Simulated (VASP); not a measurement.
# BN, levels at Γ with a hybrid functional: which settings are enough?

BN, F-43m (no. 216), 2 atoms in the cell. LDA0; PAW potentials N, B (PBE set). VASP 6.6.1.

Wanted: direct gap at Γ within 0.02 eV; width of the valence levels at Γ within 0.03 eV.

Exchange at q = 0: truncated.

POSCAR:
```
BN
1.0
    0.0000000000      1.8130010000      1.8130010000
    1.8130010000      0.0000000000      1.8130010000
    1.8130010000      1.8130010000      0.0000000000
N B
1 1
Direct
    0.2500000000      0.2500000000      0.2500000000
    0.0000000000      0.0000000000      0.0000000000
```

The series start from k mesh: 8 x 8 x 8; ENCUT (eV): 450; PRECFOCK: Fast; NKRED: 1; LMAXFOCK: 4; EDIFF (eV): 1e-6; ALGO: Normal (ACE). Each series keeps the choices made before it, and each single choice may use up half of a tolerance. Times cover all steps of a run.

## k mesh

| k mesh | Direct gap at Γ (eV) | Width of the valence levels at Γ (eV) |
|---|---|---|
| 4 x 4 x 4 | 11.238 | 21.837 |
| 6 x 6 x 6 | 11.217 | 21.847 |
| 8 x 8 x 8 | 11.212 | 21.851 |
| 10 x 10 x 10 (reference) | 11.210 | 21.853 |

Chosen: 6 x 6 x 6, the loosest value from which every tighter one stays within half of the tolerance.

## ENCUT (eV)

| ENCUT (eV) | Direct gap at Γ (eV) | Width of the valence levels at Γ (eV) |
|---|---|---|
| 300 | 11.158 | 22.015 |
| 350 | 11.206 | 21.893 |
| 400 | 11.181 | 21.894 |
| 450 | 11.217 | 21.847 |
| 520 | 11.220 | 21.844 |
| 600 | 11.220 | 21.844 |
| 700 (reference) | 11.219 | 21.843 |

Chosen: 450.

## PRECFOCK

| PRECFOCK | Direct gap at Γ (eV) | Width of the valence levels at Γ (eV) |
|---|---|---|
| Low | 11.218 | 21.847 |
| Fast | 11.217 | 21.847 |
| Normal | 11.218 | 21.847 |
| Accurate (reference) | 11.218 | 21.847 |

Chosen: Low.

## NKRED

| NKRED | Direct gap at Γ (eV) | Width of the valence levels at Γ (eV) | Time (s) |
|---|---|---|---|
| 2 | 11.406 | 21.705 | 2.5 |
| EVENONLY | 11.215 | 21.857 | 4.3 |
| 1 (reference) | 11.218 | 21.847 | 6.4 |

Chosen: EVENONLY.

## LMAXFOCK

| LMAXFOCK | Direct gap at Γ (eV) | Width of the valence levels at Γ (eV) | Time (s) |
|---|---|---|---|
| 2 | 11.215 | 21.857 | 4.2 |
| 4 | 11.215 | 21.857 | 4.3 |
| 6 (reference) | 11.215 | 21.857 | 4.3 |

Chosen: 2.

## EDIFF (eV)

| EDIFF (eV) | Direct gap at Γ (eV) | Width of the valence levels at Γ (eV) | Time (s) |
|---|---|---|---|
| 0.0001 | 11.214 | 21.859 | 3.2 |
| 1e-5 | 11.215 | 21.857 | 4.0 |
| 1e-6 | 11.215 | 21.857 | 4.2 |
| 1e-7 (reference) | 11.214 | 21.857 | 5.0 |

Chosen: 0.0001.

## ALGO

| ALGO | Direct gap at Γ (eV) | Width of the valence levels at Γ (eV) | Time (s) |
|---|---|---|---|
| Normal (ACE) | 11.214 | 21.859 | 3.2 |
| All | 11.214 | 21.857 | 5.0 |
| Damped, TIME 0.4 | 11.209 | 21.859 | 5.2 |
| Normal, LFOCKACE off | 11.214 | 21.859 | 8.5 |
| Normal, no PBE start | 11.216 | 21.855 | 4.4 |

Chosen: Normal (ACE); no other choice that stays within half of the tolerance saves 30 % of the time.

## All choices together

| Input | Direct gap at Γ (eV) | Width of the valence levels at Γ (eV) |
|---|---|---|
| program defaults, coarse mesh (naive) | 11.201 | 21.887 |
| chosen settings | 11.214 | 21.859 |
| reference settings throughout | 11.211 | 21.849 |

The tolerance is met.

## The input

INCAR.step1:
```
SYSTEM = BN
PREC = Accurate
ENCUT = 450
EDIFF = 1E-5
ISMEAR = 0
SIGMA = 0.02
LREAL = .False.
LASPH = .True.
GGA_COMPAT = .False.
ALGO = Normal
NELM = 150
ISIF = 2
LWAVE = .True.
LCHARG = .False.
GGA = PE
NBANDS = 11
KPAR = 4
```

INCAR.step2:
```
SYSTEM = BN
PREC = Accurate
ENCUT = 450
EDIFF = 1E-4
ISMEAR = 0
SIGMA = 0.02
LREAL = .False.
LASPH = .True.
GGA_COMPAT = .False.
ALGO = Normal
NELM = 150
ISIF = 2
LWAVE = .False.
LCHARG = .False.
ISTART = 1
GGA = CA
LHFCALC = .True.
AEXX = 0.25
NBANDS = 11
PRECFOCK = Low
HFRCUT = -1
KPAR = 4
EVENONLY = .True.
LMAXFOCK = 2
```

KPOINTS:
```
Automatic mesh
0
Gamma
  6 6 6
  0 0 0
```

Commands (each step's output is kept before the next begins):
```
cat potpaw_PBE.64/N/POTCAR potpaw_PBE.64/B/POTCAR > POTCAR
cp INCAR.step1 INCAR
mpirun -np 4 vasp_std > vasp.out
cp INCAR.step2 INCAR
mpirun -np 4 vasp_std > vasp.out
```

The chosen input took VASP 6.6.1 3.2 s on 4 cores (Intel Xeon 6975P-C (Granite Rapids)), a shared host.

## An input that fails: NKRED 5

VASP's message: internal error in FOCK_FCC: number of k-points incorrect 3 512 5 5 If you are not a developer, you should not encounter this problem. Please submit a bug report.

Changes against the starting input:
```
(step 2)
+ NKRED = 5
```
